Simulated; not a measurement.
# La3InN: the cost of one run

Method: DFT PBE with spin–orbit coupling, plane waves, PAW.

4 further runs of the same task are left out: 1 for a known fault of the program, 3 that didn't finish.

## Step 1: The structure to begin with

It takes space group Pm-3m (No. 221, cubic). Conventional cell: a = 5.141 Å, b = 5.141 Å, c = 5.141 Å, α = 90.00°, β = 90.00°, γ = 90.00°. Around La (site symmetry 4/mmm) lie 2 N at 2.57 Å. In (site symmetry m-3m) is surrounded by 12 La at 3.64 Å. N (site symmetry m-3m) is surrounded by 6 La at 2.57 Å.

Structure file:

```cif
data_structure
_symmetry_space_group_name_H-M 'P 1'
_symmetry_Int_Tables_number 1
_cell_length_a 5.1414
_cell_length_b 5.1414
_cell_length_c 5.1414
_cell_angle_alpha 90.000
_cell_angle_beta 90.000
_cell_angle_gamma 90.000
_cell_volume 135.91
loop_
_atom_site_label
_atom_site_type_symbol
_atom_site_fract_x
_atom_site_fract_y
_atom_site_fract_z
_atom_site_occupancy
La1 La 0.00000 0.50000 0.50000 1
La2 La 0.50000 0.00000 0.50000 1
La3 La 0.50000 0.50000 0.00000 1
In1 In 0.00000 0.00000 0.00000 1
N1 N 0.50000 0.50000 0.50000 1
```

An earlier run at PBE with spin–orbit coupling left this cell at 27.182 Å³/atom and 0.00 GPa (6×6×6 mesh).

Volume factors to run: 0.980, 1.020, 0.960, 1.040, 1.070.

## Step 2: Scaling the volume by 0.980

The input, input.yaml:

```yaml
crystal:
  lattice:
    - [5.1068988502, 0.0, 0.0]
    - [0.0, 5.1068988502, 0.0]
    - [0.0, 0.0, 5.1068988502]
  atoms:
    - { symbol: La, position: [0.0, 0.5, 0.5] }
    - { symbol: La, position: [0.5, 0.0, 0.5] }
    - { symbol: La, position: [0.5, 0.5, 0.0] }
    - { symbol: In, position: [0.0, 0.0, 0.0] }
    - { symbol: "N", position: [0.5, 0.5, 0.5] }
basis:
  ecutwfc: 420
  ecutrho_ratio: 4
kpoints:
  mp_grid: { grid: [6, 6, 6] }
hamiltonian:
  xc: pbe
scf:
  occupations: { method: gaussian, width: 0.05 }
output:
  forces: true
  stress: true
  eigenvalues: true
  populations: true
  hubbard: { sites: [{ species: La, l: f }] }
magnetization:
  noncollinear: true
  spin_orbit: true
```

Started as:

```console
dft run input.yaml --threads 4 --pin off --max-ram 8192MiB --backend cpu --events-out ev --progress --plain --runs-dir out
```

**Question.** How long does this run take on 4 threads of Intel Xeon Platinum 8259CL at 2.50GHz (Skylake/Cascade Lake), shared host, and how much memory does it need?

About 19 s, with a peak of 1.3 GiB.
